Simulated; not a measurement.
## Settings compared: MnRh₂Pb

Run with:

```bash
dft run input.yaml --threads 1 --pin off --max-ram 2560MiB --backend cpu --events-out ev --progress --plain --runs-dir out
```

Input:

```yaml
crystal:
  lattice:
    - [4.713457, 0.0, 0.0]
    - [-0.214635, -6.184522, 0.0]
    - [0.0, 0.0, 17.37845327]
  atoms:
    - { symbol: Pb, position: [0.255693, 0.731515, 0.48911142] }
    - { symbol: Mn, position: [0.236609, 0.242208, 0.48985959], spin: 4.1 }
    - { symbol: Rh, position: [0.732792, 0.456418, 0.51088858], spin: 0.4 }
    - { symbol: Rh, position: [0.764959, 0.999873, 0.49571753], spin: 0.4 }
kpoints:
  mp_grid: { grid: [4, 3, 1], shift: [0.5, 0.5, 0.0] }
magnetization:
  spin_polarized: true
scf:
  occupations: { method: fermi_dirac }
hamiltonian:
  pseudopotentials: { kind: paw }
  xc: pbe
efield:
  axis: 3
  dipole_correction: true
  amplitude: -0.074
basis:
  ecutwfc: 420
output:
  forces: true
  stress: true
  eigenvalues: true
```

Origin of the cell: a slab in vacuum, so it need not be a known compound.

The smearing width isn't typed, so it takes its default of 0.1 eV.

Output of this run (shortened):

```
Pseudopotentials: kind: paw
Pseudopotential: Pb, paw, valence charge 14, recommended cutoff 420 eV (normal), Pb.paw
Pseudopotential: Mn, paw, valence charge 15, recommended cutoff 420 eV (normal), Mn.paw
Pseudopotential: Rh, paw, valence charge 17, recommended cutoff 420 eV (normal), Rh.paw
Functional definition: PBE
  exchange = pbe_x(kappa = kappa, mu = beta*pi^2/3)
  correlation = pbe_c(beta = beta)
Crystal: 4 atoms, lattice volume = 506.590 Å³
Basis set: ecut = 420 eV, 9897 PW (Γ), exchange–correlation on 64×90×240 points (8 copies of the dense FFT grid, shifted against one another)
Bands: 41, of which v1, the nominal top of the filled ones, is band 32 counted from 1 (31 counted from 0)
Symmetry: 1 space group operations
k-points: 6 of 12 (time reversal used)
[… 7 lines left out …]
Initial density: superposition of atomic densities (neutral atoms: chi_scale 0, normalization atom, screened)
Starting moments: Σ|m| = 4.9 μB on 3 of 4 sites
Functional: x = pbe(κ = 0.804, μ = 0.219515), c = pbe(β = 0.066725)
SCF iter   1: F=—  HF=-28606.361449 eV  Δρ=1.31e-2  dr2=2.12e0  dr2_m=3.23e-1  M=5.400 μB ∫|m|=5.488 μB  p=-0.038 e·Å  D=-1.37e-2 V/Å  ΔV_dip=0.24 eV  dr2_dipole=1.47e-4  V_vac-E_F(+/−)=5.33/6.21 eV
SCF iter   2: F=—  HF=-28606.191811 eV  Δρ=5.68e-3  dr2=8.71e-1  dr2_m=1.12e-2  M=5.506 μB ∫|m|=5.684 μB  p=-0.057 e·Å  D=-2.03e-2 V/Å  ΔV_dip=0.35 eV  dr2_dipole=3.49e-6  V_vac-E_F(+/−)=5.04/5.80 eV  defer=1
SCF iter   3: F=—  HF=-28606.094027 eV  Δρ=4.62e-3  dr2=8.25e-2  dr2_m=7.41e-2  M=5.436 μB ∫|m|=5.712 μB  p=-0.075 e·Å  D=-2.68e-2 V/Å  ΔV_dip=0.47 eV  dr2_dipole=4.41e-6  V_vac-E_F(+/−)=4.62/5.27 eV  defer=1
SCF iter   4: F=—  HF=-28606.200590 eV  Δρ=1.31e-3  dr2=3.29e-2  dr2_m=2.21e-3  M=5.323 μB ∫|m|=5.577 μB  p=-0.079 e·Å  D=-2.82e-2 V/Å  ΔV_dip=0.49 eV  dr2_dipole=1.50e-4  V_vac-E_F(+/−)=4.45/5.08 eV  defer=1
SCF iter   5: F=—  HF=-28606.199601 eV  Δρ=5.86e-4  dr2=2.32e-3  dr2_m=3.47e-4  M=5.290 μB ∫|m|=5.546 μB  p=-0.077 e·Å  D=-2.76e-2 V/Å  ΔV_dip=0.48 eV  dr2_dipole=2.63e-7  V_vac-E_F(+/−)=4.38/5.01 eV  defer=1
SCF iter   6: F=—  HF=-28606.201599 eV  Δρ=3.52e-4  dr2=8.31e-4  dr2_m=2.21e-4  M=5.273 μB ∫|m|=5.532 μB  p=-0.078 e·Å  D=-2.77e-2 V/Å  ΔV_dip=0.48 eV  dr2_dipole=7.79e-8  V_vac-E_F(+/−)=4.34/4.97 eV  defer=1
SCF iter   7: F=—  HF=-28606.201696 eV  Δρ=1.56e-4  dr2=8.26e-5  dr2_m=3.99e-5  M=5.269 μB ∫|m|=5.526 μB  p=-0.077 e·Å  D=-2.75e-2 V/Å  ΔV_dip=0.48 eV  dr2_dipole=7.16e-10  V_vac-E_F(+/−)=4.34/4.98 eV  defer=1
SCF iter   8: F=—  HF=-28606.201729 eV  Δρ=7.15e-5  dr2=2.27e-5  dr2_m=1.02e-5  M=5.265 μB ∫|m|=5.522 μB  p=-0.077 e·Å  D=-2.74e-2 V/Å  ΔV_dip=0.48 eV  dr2_dipole=3.37e-8  V_vac-E_F(+/−)=4.34/4.98 eV  defer=1
SCF iter   9: F=—  HF=-28606.201735 eV  Δρ=1.87e-5  dr2=3.47e-6  dr2_m=7.28e-7  M=5.264 μB ∫|m|=5.521 μB  p=-0.077 e·Å  D=-2.74e-2 V/Å  ΔV_dip=0.48 eV  dr2_dipole=2.05e-8  V_vac-E_F(+/−)=4.34/4.98 eV  defer=1
SCF iter  10: F=—  HF=-28606.201735 eV  Δρ=8.08e-6  dr2=4.29e-7  dr2_m=1.10e-7  M=5.264 μB ∫|m|=5.521 μB  p=-0.077 e·Å  D=-2.74e-2 V/Å  ΔV_dip=0.48 eV  dr2_dipole=1.49e-8  V_vac-E_F(+/−)=4.34/4.98 eV  defer=1
SCF iter  11: F=-28606.201736 eV  HF=-28606.201736 eV  Δρ=2.31e-6  dr2=7.06e-8  dr2_m=1.02e-8  M=5.264 μB ∫|m|=5.521 μB  p=-0.077 e·Å  D=-2.74e-2 V/Å  ΔV_dip=0.48 eV  dr2_dipole=3.98e-9  V_vac-E_F(+/−)=4.34/4.98 eV
SCF 1 converged in 11 iterations: F = -28606.201736 eV  dr2 = 7.06e-8
SCF converged after 11 iterations
Magnetization: 5.2640 μB (34.1320 up, 28.8680 down)
Absolute magnetization: 5.5242 μB (∫|ρ↑−ρ↓|, with the PAW one-centre terms)
Spin contamination: 0.2138 ħ² per cell (⟨S²⟩ above its minimum at these occupations)
Per-site moments (μB) at R_I (Å): [(-0.033280, 1.185276), (4.058902, 1.089044), (0.436211, 1.102646), (0.422257, 1.089044)]
Free energy (F): -28606.201736 eV
Harris-Foulkes:  -28606.201736 eV  (|F-HF|=1.86e-9)
Internal energy: -28606.029982 eV  (E = F + TS)
E sigma→0 (E₀):  -28606.115859 eV
Entropy (-TS):   -0.171753 eV (-42.938 meV/atom)
Fermi energy:    -1.731149 eV
Dipole field:    D = -0.027357 V/Å  (p = -0.076588 e·Å, saw-weighted, corrected)
Work function:   not extracted (applied field tilts the vacuum); planar V_es + V_field profile in the machine report
Levels:          The Fermi level and band energies are counted from a zero that moves with the ramp; work functions are not
--- Per-component energies (eV) ---
  E_band       = -1631.159310
  E_kinetic    = 1727.832821
  E_local      = -36148.030129  (includes V_loc(G=0)·N_el)
  E_nonlocal   = 1319.722893
  E_hartree    = 16741.016657
  E_xc         = -765.597401
  E_vxc        = -817.773565  (∫ρ·V_xc dr)
  E_paw        = -18891.818856  (= ΣΔE_a)
  E_vpaw       = -1195.102626  (= ΣTr[D̂ρ^β])
  E_aug_tail   = 0.001833  (compensation charges beyond the density's cutoff)
  E_efield     = -0.004620  (sawtooth field / dipole correction)
[… 5 lines left out …]
--- Forces (eV/Å), atoms counted from 1 ---
  atom   1  Pb    -0.148304    -0.118068     0.270797
  atom   2  Mn     0.074969     0.193398     0.168299
  atom   3  Rh     0.161847     0.249346    -0.354109
  atom   4  Rh    -0.088482    -0.324670    -0.085080
  max |Σ_I F_I| component: 9.32e-5 eV/Å
--- Stress (GPa, compression-positive) ---
       -3.714649      -0.195748       0.016462
       -0.195747      -2.858778       0.018855
        0.016462       0.018854      -0.044711
  P = ⅓ Tr σ = -2.2060 GPa (-22.060 kbar)
```

The same input was run again with these changes:

1. `hamiltonian.xc` pbe → revpbe; `scf.mixing.preconditioner` default → resta; `accuracy` default → high
2. `hamiltonian.xc` pbe → pbesol
3. `scf.occupations.method` fermi_dirac → tetrahedron; `scf.lower_state_search` default → full
4. `magnetization.spin_polarized` true → many; `scf.max_iter` default → 60; typed moments: Mn2 4.1, Rh3 0.4, Rh4 0.4

```csv
run,end,SCF iterations,P (GPa),max force component (eV/Å),moment (μB),ΔE(σ→0) (meV/atom)
base,converged,11,-2.21,0.354,5.26,0
1,converged,23,-1.93,0.301,5.29,–
2,converged,12,-2.76,0.455,5.27,–
3,converged,19,-2.28,0.292,5.00,0.21
4,input refused,0,–,–,–,–
```

Energies are compared only where functional, datasets, charge and starting cell are the same.

Caveats of the base run: no spin-orbit coupling, though heavy elements are present; one start, so the magnetic state may not be the lowest; stress and pressure are means over slab and vacuum; the k mesh is coarse if the cell is a metal.

Run 1: forces of this functional can be a tenth off on datasets made under PBE.
Run 2: the exchange-correlation potential is rough where the density is thin.
Run 3: forces and stress under tetrahedra may miss the slope of the energy.

Time of the base run: 15 s on 1 thread of AMD EPYC 9R45 96-Core Processor (Zen 5), with other jobs on the host, peak memory 0.85 GiB, from the program's own first density.
